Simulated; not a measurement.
Method: DFT PBE, scalar-relativistic, plane waves, PAW. All cells share a 420 eV cutoff and Γ-centred k meshes spaced at most about 0.3 Å⁻¹ (about 0.25 or finer for metals, 2π included). No spin polarisation.

Temperature and zero-point effects are left out.

Two forms of ZnCd3Te4 were relaxed alike.

A.

```xyz
8
Lattice="4.5959 0.0000 0.0000 0.0000 4.5959 0.0000 0.0000 0.0000 13.0605" Properties=species:S:1:pos:R:3 pbc="T T T"
Zn    0.0000    0.0000    0.0000
Cd    2.2979    2.2979    9.9123
Cd    0.0000    0.0000    6.5302
Cd    2.2979    2.2979    3.1482
Te    2.2979    0.0000    8.2215
Te    0.0000    2.2979    4.8390
Te    2.2979    0.0000    1.4496
Te    0.0000    2.2979   11.6109
```

B.

```xyz
8
Lattice="4.2828 0.0000 0.0000 0.0000 4.2828 0.0000 0.0000 0.0000 12.0665" Properties=species:S:1:pos:R:3 pbc="T T T"
Zn    2.1414    2.1414    6.0333
Cd    0.0000    0.0000    9.0228
Cd    0.0000    0.0000    3.0437
Cd    2.1414    2.1414    0.0000
Te    0.0000    0.0000    6.0333
Te    2.1414    2.1414    3.1636
Te    0.0000    0.0000    0.0000
Te    2.1414    2.1414    8.9029
```

Question: Which form is favoured at zero pressure, and by what margin per atom?

Answer: A is lower, by 215 meV/atom. A has Zn and Cd ordered on zinc blende sites, space group P-4m2 (No. 115), 34.5 Å³/atom and a gap of 0.64 eV on its mesh; B has Zn and Cd ordered on rock salt sites, space group P4/mmm (No. 123), 27.7 Å³/atom and no gap. Counting Te atoms around Cd and Zn (those within 1.25 times the shortest such distance or 1.15 times the sum of covalent radii), A has Zn 4, Cd 4 and B has Zn 6, Cd 6. The lower one is the more open, so pressure narrows the difference. Both come from invented guesses.

These runs have no spin–orbit coupling, which can matter for Te. Kohn–Sham gaps at this level usually fall short of measured ones. The missing spin–orbit coupling can work the other way here. Cells relaxed within their symmetry can be saddle points.
